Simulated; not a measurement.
# PAs: the band gap up the ladder of functionals

One table from this session's results is given with a row withheld; the runs are named, their logs left out.

Program: an electronic-structure code. PAW datasets, plane waves. No spin polarisation and no zero-point or thermal motion; the cell was built from a prototype and may be hypothetical.

2 further runs of the same task are left out: 1 for a known fault of the program, 1 that didn't finish.

## The cell

The cell was relaxed beforehand with r2SCAN.

In-plane lattice: a = 3.433 Å, b = 3.433 Å, γ = 120.0°; thickness between the outer nuclei 1.30 Å. Near P stand 3 As at 2.37 Å; near As stand 3 P at 2.37 Å.

Coordinates:

```cif
data_structure
_symmetry_space_group_name_H-M 'P 1'
_symmetry_Int_Tables_number 1
_cell_length_a 3.4335
_cell_length_b 3.4335
_cell_length_c 26.2828
_cell_angle_alpha 90.000
_cell_angle_beta 90.000
_cell_angle_gamma 120.000
_cell_volume 268.33
loop_
_atom_site_label
_atom_site_type_symbol
_atom_site_fract_x
_atom_site_fract_y
_atom_site_fract_z
_atom_site_occupancy
P1 P 0.33333 0.66667 0.32231 1
As1 As 0.66667 0.33333 0.37173 1
```
Periodic in the plane only; c spans the vacuum.

Set-up of the first run:

The input, input.yaml:

```yaml
crystal:
  lattice:
    - [3.4334971633, 0.0, 0.0]
    - [-1.7167485816, 2.9734957673, 0.0]
    - [0.0, 0.0, 26.2827734898]
  atoms:
    - { symbol: P, position: [0.3333333333, 0.6666666667, 0.3223085358] }
    - { symbol: As, position: [0.6666666667, 0.3333333333, 0.3717349125] }
  periodic: [true, true, false]
kpoints:
  mp_grid: { grid: [12, 12, 1] }
  band_path:
    path:
      - [0, 0, 0]
      - [0.5, 0, 0]
      - [0.333333333333, 0.333333333333, 0]
      - [0, 0, 0]
    npoints: 10
hamiltonian:
  xc: pbe
scf:
  occupations: { method: fermi_dirac, width: 0.02 }
  n_extra_bands: 4
output:
  forces: true
  stress: true
  eigenvalues: true
```

Steps of the session up to this table: Band structure with PBE; Single point with r2SCAN; HSE06 at the same geometry; Single point with PBE+SOC; PBE0 at the same geometry; LDA at the same geometry.

One of the session's tables, all rows but one given; the rest of the session is left out.

```
  level  gap (eV)
    PBE         ?
 r2SCAN      2.21
  HSE06      2.58
PBE+SOC      1.81
   PBE0      3.26
    LDA      1.80
```

Q: Estimate the row for PBE from the others.

As computed: gap (eV): 1.90. In the column «gap (eV)» it lies between PBE+SOC (1.81) and r2SCAN (2.21).

Meshes: PBE 12×12×1, r2SCAN 12×12×1, HSE06 6×6×1, PBE+SOC 12×12×1, PBE0 6×6×1, LDA 12×12×1

What this shows: LDA gives the least gap, 1.80 eV, and PBE0 the largest, 3.26 eV. Against HSE06, PBE is short by 0.68 eV, at 73 % of it, and r2SCAN 85 %. PBE0 lies 0.67 eV above HSE06, which differs from it by screening the long-range exchange.

Limits of these values: Warnings in the runs' records: stress exchange threshold loose, stress scf threshold loose.
